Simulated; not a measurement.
## La2MgGe2: relaxation

Input:

```yaml
crystal:
  lattice:
    - [7.316308, 0.0, 0.0]
    - [0.0, 7.316308, 0.0]
    - [0.0, 0.0, 4.297465]
  atoms:
    - { symbol: Ge, position: [0.12245, 0.62245, 0.5] }
    - { symbol: Ge, position: [0.37755, 0.12245, 0.5] }
    - { symbol: Ge, position: [0.87755, 0.37755, 0.5] }
    - { symbol: Ge, position: [0.62245, 0.87755, 0.5] }
    - { symbol: Mg, position: [0.0, 0.0, 0.5] }
    - { symbol: Mg, position: [0.5, 0.5, 0.5] }
    - { symbol: La, position: [0.17746, 0.32254, 0.0] }
    - { symbol: La, position: [0.67746, 0.17746, 0.0] }
    - { symbol: La, position: [0.82254, 0.67746, 0.0] }
    - { symbol: La, position: [0.32254, 0.82254, 0.0] }
  symmetry: { tolerance: 0.0003 }
kpoints:
  mp_grid: { grid: [4, 4, 6], shift: [0, 0, 0] }
magnetization:
  spin_polarized: false
scf:
  occupations: { method: methfessel_paxton, width: 0.0242 }
  lower_state_search: "off"
hamiltonian:
  pseudopotentials: { kind: paw }
  xc: r2scan
basis:
  ecutwfc: 500
  fft_grid_basis: typed
relax:
  max_steps: 60
  cell: { p_target: 20.0 }
output:
  forces: true
  stress: true
  eigenvalues: true
  bader: true
  populations: true
  elf: true
  write_potential: true
  volumetric_format: npy
  dos:
    e_range: [-12, 8]
    de: 0.05
    projected: { site_lists: { Ge: [Ge], La: [La], Mg: [Mg] } }
  write_density: true
checkpoint:
  read: saved_state
```

Run with:

```bash
dft run input.yaml --threads 2 --pin off --max-ram 3584MiB --backend cpu --events-out ev --progress --plain --runs-dir out
```

Origin of the cell: a known structure type with other elements, at an estimated volume, so it need not be a known compound.

The saved state is a converged single point of the same cell.

Steps («new basis» is an SCF on plane waves selected anew at the same cell):

```json
{"step": "1", "ΔH (meV/atom)": "0.0", "max force component (eV/Å)": "0.218", "P (GPa)": "10.73", "volume (Å³)": "230.04", "SCF iterations": "7", "step was": "accepted"}
{"step": "2", "ΔH (meV/atom)": "-31.2", "max force component (eV/Å)": "0.154", "P (GPa)": "28.05", "volume (Å³)": "200.89", "SCF iterations": "7", "step was": "accepted"}
{"step": "3", "ΔH (meV/atom)": "-63.4", "max force component (eV/Å)": "0.101", "P (GPa)": "19.56", "volume (Å³)": "212.71", "SCF iterations": "7", "step was": "accepted"}
{"step": "4", "ΔH (meV/atom)": "-64.6", "max force component (eV/Å)": "0.036", "P (GPa)": "19.86", "volume (Å³)": "211.99", "SCF iterations": "6", "step was": "accepted"}
{"step": "5", "ΔH (meV/atom)": "-64.8", "max force component (eV/Å)": "0.008", "P (GPa)": "20.02", "volume (Å³)": "211.64", "SCF iterations": "6", "step was": "accepted"}
{"step": "6", "ΔH (meV/atom)": "-64.8", "max force component (eV/Å)": "0.017", "P (GPa)": "20.00", "volume (Å³)": "211.60", "SCF iterations": "7", "step was": "accepted"}
{"step": "7", "ΔH (meV/atom)": "-64.8", "max force component (eV/Å)": "0.003", "P (GPa)": "20.01", "volume (Å³)": "211.61", "SCF iterations": "6", "step was": "accepted"}
{"step": "8", "ΔH (meV/atom)": "-64.3", "max force component (eV/Å)": "0.003", "P (GPa)": "20.00", "volume (Å³)": "211.61", "SCF iterations": "7", "step was": "new basis"}
```

Before:

Space group P4/mbm (No. 127); the run's cell has a = 7.316 Å, b = 7.316 Å, c = 4.297 Å, α = 90.00°, β = 90.00°, γ = 90.00°. Shortest distances: Ge–Ge 2.53 Å, Ge–Mg 2.90 Å, Ge–La 2.98 Å, La–Mg 3.45 Å.

After:

Space group P4/mbm (No. 127); the run's cell has a = 6.975 Å, b = 6.975 Å, c = 4.350 Å, α = 90.00°, β = 90.00°, γ = 90.00°. Shortest distances: Ge–Ge 2.41 Å, Ge–Mg 2.77 Å, Ge–La 2.93 Å, La–Mg 3.36 Å, La–La 3.51 Å.

```xyz
10
Lattice="6.9747 0.0000 0.0000 0.0000 6.9747 0.0000 0.0000 0.0000 4.3499" Properties=species:S:1:pos:R:3 pbc="T T T"
Ge    0.8529    4.3403    2.1750
Ge    2.6345    0.8529    2.1750
Ge    6.1218    2.6345    2.1750
Ge    4.3403    6.1218    2.1750
Mg    0.0000    0.0000    2.1750
Mg    3.4874    3.4874    2.1750
La    1.2426    2.2448    0.0000
La    4.7299    1.2426    0.0000
La    5.7322    4.7299    0.0000
La    2.2448    5.7322    0.0000
```

```yaml
Enthalpy_lowered_by: 64.3 meV/atom
Volume_change: -8.01 %
Final_pressure: 20.00 GPa
Relaxation_steps_listed: 8
```

Caveats: no spin-orbit coupling, though heavy elements are present; the relaxation held the start's symmetry, so the end may be a saddle point.

The run took 6.1 min on 2 threads of Arm Neoverse V1 (shared host), peak memory 1.3 GiB, from a saved density.
